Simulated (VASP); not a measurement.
# HfS2 in VASP: single point with LDA

Aim: the single point of HfS2 with LDA.

All numbers are computed with VASP 6.6.1; they aren't measurements. Logs are shortened: lines on timing, memory, paths and dates and some standing lists are left out, and cuts for length are marked.

**1. The slab as given**

The cell holds a slab with vacuum, 3 atoms: a = 3.539 Å, b = 3.539 Å, c = 22.280 Å, α = 90.00°, β = 90.00°, γ = 120.00°.

The cell was built by a generator and needn't be a form met in nature.

**2. Single point, LDA**

INCAR

```
SYSTEM = HfS2
PREC = Accurate
ENCUT = 520
EDIFF = 1E-6
ISMEAR = 0
SIGMA = 0.04
LREAL = .FALSE.
LASPH = .TRUE.
NELM = 100
ALGO = Normal
ISIF = 2
LWAVE = .FALSE.
LCHARG = .TRUE.
LDIPOL = .TRUE.
IDIPOL = 3
DIPOL = 0.5 0.5 0.405
LELF = .TRUE.
LVHAR = .TRUE.
LVACPOTAV = .TRUE.
NBANDS = 18
```

KPOINTS

```
Automatic mesh
0
G
  12 12 1
  0 0 0
```

POSCAR

```
HfS2
1.0
    3.5388401855      0.0000000000      0.0000000000
   -1.7694200928      3.0647255006      0.0000000000
    0.0000000000      0.0000000000     22.2800000000
S Hf
2 1
Direct
    0.3333333333      0.6666666667      0.3401704493
    0.6666666667      0.3333333333      0.4708875284
    0.0000000000      0.0000000000      0.4051699843
```

Potentials or basis: VASP PAW LDA potentials, release 64 (S, Hf_pv).

The run is started by

```
$ cat potpaw_LDA.64/S/POTCAR potpaw_LDA.64/Hf_pv/POTCAR > POTCAR
$ mpirun -np 1 vasp_std > vasp.out
```

OUTCAR:

```text
SYSTEM = HfS2
   PREC = Accurate
   ENCUT = 520
   EDIFF = 1E-6
   ISMEAR = 0
   LREAL = .FALSE.
   LASPH = .TRUE.
   NELM = 100
   ISIF = 2

 ion  position               nearest neighbor table
   1  0.333  0.667  0.340-   3 2.50   3 2.50   3 2.50
   2  0.667  0.333  0.471-   3 2.51   3 2.51   3 2.51
   3  0.000  0.000  0.405-   1 2.50   1 2.50   1 2.50   2 2.51   2 2.51   2 2.51

  LATTYP: Found a hexagonal cell.
 ALAT       =     3.5388401855
 C/A-ratio  =     6.2958480271

  Lattice vectors:

 A1 = (   3.5388401855,   0.0000000000,   0.0000000000)
 A2 = (  -1.7694200928,   3.0647255006,   0.0000000000)
 A3 = (   0.0000000000,   0.0000000000,  22.2800000000)

Analysis of symmetry for initial positions (statically):
=====================================================================
 Subroutine PRICEL returns:
 Original cell was already a primitive cell.

 Routine SETGRP: Setting up the symmetry group for a
 hexagonal supercell.

 Subroutine GETGRP returns: Found  6 space group operations
 (whereof  6 operations were pure point group operations)
 out of a pool of 24 trial point group operations.

The static configuration has the point symmetry C_3v.

Analysis of symmetry for dynamics (positions and initial velocities):
=====================================================================
 Subroutine PRICEL returns:
 Original cell was already a primitive cell.

 Routine SETGRP: Setting up the symmetry group for a
 hexagonal supercell.

 Subroutine GETGRP returns: Found  6 space group operations
 (whereof  6 operations were pure point group operations)
 out of a pool of 24 trial point group operations.

The dynamic configuration has the point symmetry C_3v.

 Subroutine INISYM returns: Found  6 space group operations
 (whereof  6 operations are pure point group operations),
 and found     1 'primitive' translations

----------------------------------------------------------------------------------------

                                     Primitive cell

  volume of cell :     241.6394

  direct lattice vectors                    reciprocal lattice vectors
     3.538840185  0.000000000  0.000000000     0.282578457  0.163146748  0.000000000
    -1.769420093  3.064725501  0.000000000     0.000000000  0.326293497  0.000000000
     0.000000000  0.000000000 22.280000000     0.000000000  0.000000000  0.044883303

  length of vectors
     3.538840185  3.538840186 22.280000000     0.326293497  0.326293497  0.044883303

  position of ions in fractional coordinates (direct lattice)
     0.333333333  0.666666667  0.340170449
     0.666666667  0.333333333  0.470887528
     0.000000000  0.000000000  0.405169984

  ion indices of the primitive-cell ions
   primitive index   ion index
                 1           1
                 2           2
                 3           3

----------------------------------------------------------------------------------------

 KPOINTS: Automatic mesh

Automatic generation of k-mesh.
 Grid dimensions read from file:
 generate k-points for:   12   12    1

 Generating k-lattice:

  Cartesian coordinates                     Fractional coordinates (reciprocal lattice)
     0.023548205  0.013595562  0.000000000     0.083333333 -0.000000000  0.000000000
     0.000000000  0.027191125  0.000000000     0.000000000  0.083333333  0.000000000
     0.000000000  0.000000000  0.044883303     0.000000000  0.000000000  1.000000000

  Length of vectors
     0.027191125  0.027191125  0.044883303

  Shift w.r.t. Gamma in fractional coordinates (k-lattice)
     0.000000000  0.000000000  0.000000000

 Subroutine IBZKPT returns following result:
 ===========================================

 Found     19 irreducible k-points:

 Following reciprocal coordinates:
            Coordinates               Weight
  0.000000  0.000000  0.000000      1.000000
  0.083333  0.000000  0.000000      6.000000
  0.166667  0.000000  0.000000      6.000000
  0.250000  0.000000  0.000000      6.000000
  0.333333  0.000000  0.000000      6.000000
  0.416667  0.000000  0.000000      6.000000
[... 11 lines left out ...]
  0.333333  0.250000  0.000000     12.000000
  0.333333  0.333333  0.000000      2.000000
   k-points           NKPTS =     19   k-points in BZ     NKDIM =     19   number of bands    NBANDS=     18
   number of dos      NEDOS =    301   number of ions     NIONS =      3
   total plane-waves  NPLWV = 131712
   dimension x,y,z NGX =    28 NGY =   28 NGZ =  168
   dimension x,y,z NGXF=    56 NGYF=   56 NGZF=  336
   ions per type =               2   1
   NGX,Y,Z   is equivalent  to a cutoff of  13.15, 13.15, 12.54 a.u.
   NGXF,Y,Z  is equivalent  to a cutoff of  26.31, 26.31, 25.07 a.u.
 SYSTEM =  HfS2
   PREC   = accura    normal or accurate (medium, high low for compatibility)
   ISTART =      0    job   : 0-new  1-cont  2-samecut
   ICHARG =      2    charge: 1-file 2-atom 10-const
   ISPIN  =      1    spin polarized calculation?
   LNONCOLLINEAR =      F non collinear calculations
   LSORBIT =      F    spin-orbit coupling
   LASPH  =      T    aspherical Exc in radial PAW
   ENCUT  =  520.0 eV  38.22 Ry    6.18 a.u.   6.58  6.58 41.43*2*pi/ulx,y,z
   NELM   =    100;   NELMIN=  2; NELMDL= -5     # of ELM steps
   EDIFF  = 0.1E-05   stopping-criterion for ELM
[... 8 lines left out ...]
   TEBEG  =    0.0;   TEEND  =   0.0 temperature during run
   PSTRESS=    0.0 pullay stress
   NELECT =      22.0000    total number of electrons
   NUPDOWN=      -1.0000    fix difference up-down
   EMIN   =  10.00;   EMAX   =-10.00  energy-range for DOS
   EFERMI =   0.00;   METHOD = LEGACY
   ISMEAR =     0;   SIGMA  =   0.04  broadening in eV -4-tet -1-fermi 0-gaus
   EFERMI_NEDOS =   21; number of points for ismear=-14 and -15
   IALGO  =     38    algorithm
   IMIX   =      4    mixing-type and parameters
     AMIX     =   0.40;   BMIX     =  1.00
     AMIX_MAG =   1.60;   BMIX_MAG =  1.00
  volume/ion in A,a.u.               =      80.55       543.55
  Fermi-wavevector in a.u.,A,eV,Ry     =   0.736478  1.391742  7.379799  0.542400
  Thomas-Fermi vector in A             =   1.829927
   LORBIT       =      0    0 simple, 1 ext, 2 COOP (PROOUT), +10 PAW based schemes
   GGA     = CA    functional components
   LHFCALC =     F    Hartree Fock is set to
   AEXX    =    0.0000 exact exchange contribution
   IVDW    =     0    specifies the selected vdW correction
   LEPSILON=     F    determine dielectric tensor
   LRPA    =     F    only Hartree local field effects (RPA)
 non-spin polarized calculation
 Gauss-broadening in eV      SIGMA  =   0.04
  energy-cutoff  :      520.00
  volume of cell :      241.64
 maximum number of plane-waves:      6575
 NGX is ok and might be reduce to    28
   NGX = 13   NGY = 13   NGZ = 83

 dipolmoment           0.000000      0.000000     -0.000000 electrons x Angstroem

 number of electron      21.9999999 magnetization

 dipolmoment           0.000000      0.000000      0.003183 electrons x Angstroem

 Free energy of the ion-electron system (eV)
  ---------------------------------------------------
  ext. energy  EPLUGINS =         0.00000000
  ---------------------------------------------------
  free energy    TOTEN  =       -24.73687516 eV

  energy without entropy =      -24.73687516  energy(sigma->0) =      -24.73687516

 E-fermi :  -3.4498     XC(G=0):  -3.1307

 val. band max:       -3.7160926619   @ k =   0.0000   0.0000   0.0000
 cond. band min:      -2.8300675258   @ k =   0.5000   0.0000   0.0000
 fundamental gap:      0.8860251361
 Fermi energy:        -3.4498343166

 k-point     1 :       0.0000    0.0000    0.0000
  band No.  band energies     occupation
      1     -34.1672      2.00000
      2     -34.0339      2.00000
      3     -34.0339      2.00000
      4     -16.8550      2.00000
      5     -15.3450      2.00000
      6      -8.2107      2.00000
[... 10 lines left out ...]
     17       2.0007      0.00000
     18       2.1681      0.00000

 k-point     2 :       0.0833    0.0000    0.0000
  band No.  band energies     occupation
      1     -34.1636      2.00000
      2     -34.0520      2.00000
      3     -34.0379      2.00000
      4     -16.7636      2.00000
      5     -15.3490      2.00000
      6      -8.1085      2.00000
[... 10 lines left out ...]
     17       1.9573      0.00000
     18       2.3775      0.00000

 k-point     3 :       0.1667    0.0000    0.0000
  band No.  band energies     occupation
      1     -34.1539      2.00000
      2     -34.1012      2.00000
      3     -34.0489      2.00000
      4     -16.5065      2.00000
      5     -15.3589      2.00000
      6      -7.8306      2.00000
[... 10 lines left out ...]
     17       2.4531      0.00000
     18       2.8366      0.00000

 k-point     4 :       0.2500    0.0000    0.0000
  band No.  band energies     occupation
      1     -34.1683      2.00000
      2     -34.1397      2.00000
      3     -34.0639      2.00000
      4     -16.1405      2.00000
      5     -15.3613      2.00000
      6      -7.6325      2.00000
[... 270 lines left out ...]
      4     -15.3581      2.00000
      5     -15.2958      2.00000
      6      -8.0015      2.00000
[... 10 lines left out ...]
     17       4.1336      0.00000
     18       4.3360      0.00000

 k-point    18 :       0.3333    0.2500    0.0000
  band No.  band energies     occupation
      1     -34.2491      2.00000
      2     -34.1728      2.00000
      3     -34.1084      2.00000
      4     -15.3291      2.00000
      5     -15.1473      2.00000
      6      -8.0995      2.00000
[... 10 lines left out ...]
     17       4.1600      0.00000
     18       4.5291      0.00000

 k-point    19 :       0.3333    0.3333    0.0000
  band No.  band energies     occupation
      1     -34.2170      2.00000
      2     -34.2158      2.00000
      3     -34.1067      2.00000
      4     -15.2381      2.00000
      5     -15.1762      2.00000
      6      -7.7243      2.00000
[... 10 lines left out ...]
     17       4.2002      0.00000
     18       5.2952      0.00000

------------------------ aborting loop because EDIFF is reached ----------------------------------------

  FORCE on cell =-STRESS in cart. coord.  units (eV):
  Direction    XX          YY          ZZ          XY          YZ          ZX
  --------------------------------------------------------------------------------------
  -------------------------------------------------------------------------------------
  Total        0.2719284      0.2719284     -0.3583300     -0.0000000      0.0000000     -0.0000000
  in kB        1.8030073      1.8030073     -2.3758883     -0.0000000      0.0000000     -0.0000000
  external PRESSURE =       0.4100421 kB  Pullay stress =       0.0000000 kB

 VOLUME and BASIS-vectors are now :
 -----------------------------------------------------------------------------
  energy-cutoff  :      520.00
  volume of cell :      241.64
      direct lattice vectors                 reciprocal lattice vectors
     3.538840185  0.000000000  0.000000000     0.282578457  0.163146748  0.000000000
    -1.769420093  3.064725501  0.000000000     0.000000000  0.326293497  0.000000000
     0.000000000  0.000000000 22.280000000     0.000000000  0.000000000  0.044883303

 POSITION                                       TOTAL-FORCE (eV/Angst)
 -----------------------------------------------------------------------------------
     -0.00000      2.04315      7.57900        -0.000000     -0.000000      0.041183
      1.76942      1.02158     10.49137        -0.000000      0.000000     -0.191662
      0.00000      0.00000      9.02719         0.000000     -0.000000      0.150478
 -----------------------------------------------------------------------------------
    total drift:                                0.000000      0.000000     -0.000032

  FREE ENERGIE OF THE ION-ELECTRON SYSTEM (eV)
  ---------------------------------------------------
  free  energy   TOTEN  =       -24.7368751568 eV

  energy  without entropy=      -24.7368751568  energy(sigma->0) =      -24.73687516

 vacuum level on the upper side and lower side of the slab         2.652         2.599
```

Run time: 1.8 min. Hardware: 1 thread of Intel Xeon 6975P-C (Granite Rapids), shared host; peak memory 0.31 GiB.

Results:

| Item | Value |
| --- | --- |
| Free energy | -24.7369 eV |
| Largest force | 0.192 eV/Å |
| Band gap on the k mesh | 0.89 eV, indirect (least direct gap 1.87 eV) |
| Ionisation potential of the upper face | 6.37 eV |

Forces in eV/Å, atoms in the order of the input:
```
S    0.000  0.000  0.041
S    0.000  0.000 -0.192
Hf   0.000  0.000  0.150
```

Caveat: spin-orbit coupling is left out, which moves the levels of the heavy elements. As with any semilocal functional, this LDA gap is likely too small.
